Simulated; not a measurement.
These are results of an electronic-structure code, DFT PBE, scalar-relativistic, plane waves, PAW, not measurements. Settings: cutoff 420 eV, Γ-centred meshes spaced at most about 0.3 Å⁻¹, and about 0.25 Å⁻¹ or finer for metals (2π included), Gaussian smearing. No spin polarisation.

Each guess is relaxed in cell and atoms at zero pressure, on a coarse mesh first where it starts far from rest and then on a converged one. The steps can't lower the symmetry of the start, but it can rise. Energies are static (0 K, no zero-point motion).

Two unrelaxed guesses for La3N:

A.

Space group Fm-3m (No. 225). a = 7.117 Å, b = 7.117 Å, c = 7.117 Å, α = 90.00°, β = 90.00°, γ = 90.00°
```
atom  site  symmetry       x       y       z
  La    8c      -43m  0.2500  0.2500  0.7500
  La    4a      m-3m  0.0000  0.0000  0.0000
   N    4b      m-3m  0.5000  0.0000  0.0000
```

B.

Space group P4mm (No. 99). a = 4.046 Å, b = 4.046 Å, c = 7.768 Å, α = 90.00°, β = 90.00°, γ = 90.00°
```csv
atom,site,symmetry,x,y,z
La,2c,2mm.,0.5000,0.0000,0.1285
La,1b,4mm,0.5000,0.5000,0.5287
N,1b,4mm,0.5000,0.5000,0.0438
```

Question: Which guess leads to the lower structure, and by how much?

Answer: B ends lower, by 0.98 eV/atom. A: Fm-3m at 22.5 Å³/atom → Fm-3m (BiF3 (D0_3) type) at 23.2 Å³/atom; B: P4mm at 31.8 Å³/atom → P4mm at 37.0 Å³/atom. Counting La atoms around N (those within 1.25 times the shortest such distance or 1.15 times the sum of covalent radii; a plus sign parts nearer from farther groups), the end of A has N 8+6 and the end of B has N 1+4. End of A. Conventional cell: a = 7.189 Å. Around La on a site of symmetry -43m lie 4 La at 3.11 Å, 4 N at 3.11 Å and 6 La at 3.59 Å; La on a site of symmetry m-3m is surrounded by 8 La at 3.11 Å and 6 N at 3.59 Å; N is surrounded by 8 La at 3.11 Å and 6 La at 3.59 Å. End of B. Conventional cell: a = 4.690 Å, c = 6.722 Å. La on a site of symmetry 2mm is surrounded by 2 N at 2.48 Å, 4 La at 3.32 Å, 2 La at 3.85 Å and 2 La at 4.35 Å; around La on a site of symmetry 4mm lie 1 N at 2.25 Å, 4 La at 3.85 Å and 4 La at 4.35 Å; N has 1 La at 2.25 Å and 4 La at 2.48 Å.

Ends held by symmetry can be saddle points.
